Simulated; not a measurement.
Competing defect configurations in zincblende GaAs, charge +1

Calculated with an electronic-structure code (density functional theory, PAW, plane waves); no spin–orbit coupling unless a column names it. Supercell Ga32As33, charge +1, a = 11.320 Å, b = 11.320 Å, c = 11.320 Å, α = 90.00°, β = 90.00°, γ = 90.00°, the single k point (¼, ¼, ¼) without its symmetry partners. All starts hold the same atoms, so total energies compare directly. Each was relaxed with PBEsol in a fixed cell.

Starts (places in fractions of the cell):
- start 1: an added As started as a split pair with a Ga atom at (0.500, 0.500, 0.500)
- start 2: an added As started as a split pair with an As atom at (0.625, 0.625, 0.625)
- start 3: As started in the widest void at (0.500, 0.500, 0.750)

Problem. Which start is likely to end lowest, and by about how much?

Solution. PBEsol: start 3, by 0.25 eV over the next.

| start | PBEsol energy above the lowest (eV) | moment (μB; PBEsol) | nearest atoms at the end (Å) |
| --- | --- | --- | --- |
| start 1 | 0.40 | 0 (no spin) | Ga 2.32, As 2.39, Ga 2.67, As 3.03 |
| start 2 | 0.25 | 0 (no spin) | As 2.36, Ga 2.44, Ga 2.72, Ga 2.72 |
| start 3 | 0.00 | 0 (no spin) | As 2.49, As 2.49, As 2.49, Ga 2.59 |

By PBEsol the Boltzmann weight of the second against the lowest is about 0.06 at 1000 K, before site counts and vibrations. In start 3 an atom moved over 1.2 Å, so the end is another structure than the start's name says.

Nearest atoms count from the first placed atom, else from the first vacant site. Each end is a point of small forces, not tested as a minimum, and a lower structure may exist that no start reached.

Time and hardware: 3 timed runs behind this (PBEsol relaxation; inputs of 65 atoms) took 11 to 16 s of wall time each, on one NVIDIA GB200 or GB300 GPU, with 8 threads of Arm Neoverse V2. The hosts were shared, and the program was a development build.
